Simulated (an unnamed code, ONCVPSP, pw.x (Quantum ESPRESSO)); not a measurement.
# pw.x on bcc Ti: one setting changed

Potential: optimised norm-conserving Vanderbilt (ONCV), ONCVPSP 4.0.1.1 (patched build), PBE; core [Ne] 3s2, reference 3p6 3d2 4s2; waves: 4s: rc 3.15 bohr, ncon 4, nbas 9, qcut 1.7 1/bohr, 2 projectors, debl 1 Ha; 3p: rc 1.60 bohr, ncon 4, nbas 7, qcut 7.1 1/bohr, 2 projectors, debl 2 Ha; 3d: rc 2.00 bohr, ncon 4, nbas 9, qcut 7.4 1/bohr, 2 projectors, debl 1.2 Ha; local part: polynomial inside 1.25 bohr (lpopt 4, dvloc0 0 Ha); core correction: Teter function, fcfact 4.5, rcfact 1.45.

The reference run (k-mesh 14³, cutoffs 60/240 Ry, Fermi–Dirac 0.01 Ry, mixing_beta 0.4, conv_thr 1e-9, no spin) gives 0.84 GPa at 17.343 Å³/atom, where all-electron LAPW gives 0.23 GPa. This run, with its own iteration cap, changes smearing to fermi, a wrong or extreme entry chosen on purpose.

```
&control
  calculation='scf', prefix='x', pseudo_dir='./', outdir='./tmp', tstress=.true., disk_io='none'
/
&system
  ibrav=0, nat=1, ntyp=1, ecutwfc=60, ecutrho=240, nbnd=12,
  occupations='smearing', smearing='fermi', degauss=0.01
/
&electrons
  conv_thr=1e-09, mixing_beta=0.4, electron_maxstep=70
/
ATOMIC_SPECIES
Ti 1.0 Ti.UPF
CELL_PARAMETERS angstrom
  -1.63062743 1.63062743 1.63062743
  1.63062743 -1.63062743 1.63062743
  1.63062743 1.63062743 -1.63062743
ATOMIC_POSITIONS crystal
Ti 0.0000 0.0000 0.0000
K_POINTS automatic
14 14 14 0 0 0
```

```bash
pw.x < Ti.scf.in > Ti.scf.out
```

Q: How does the run end?

A: It stops with "set_occupations: smearing fermi unknown".

```
Error in routine  set_occupations (1):
      smearing fermi unknown
```

Time and hardware: one of the runs behind this, made with ONCVPSP, took 5.2 s of wall time on one thread of Arm Neoverse N1. Command: `oncvpsp.x < Ti.dat > Ti.out`. The host was shared with other jobs, which can slow a run. Quantum ESPRESSO was version 7.5.
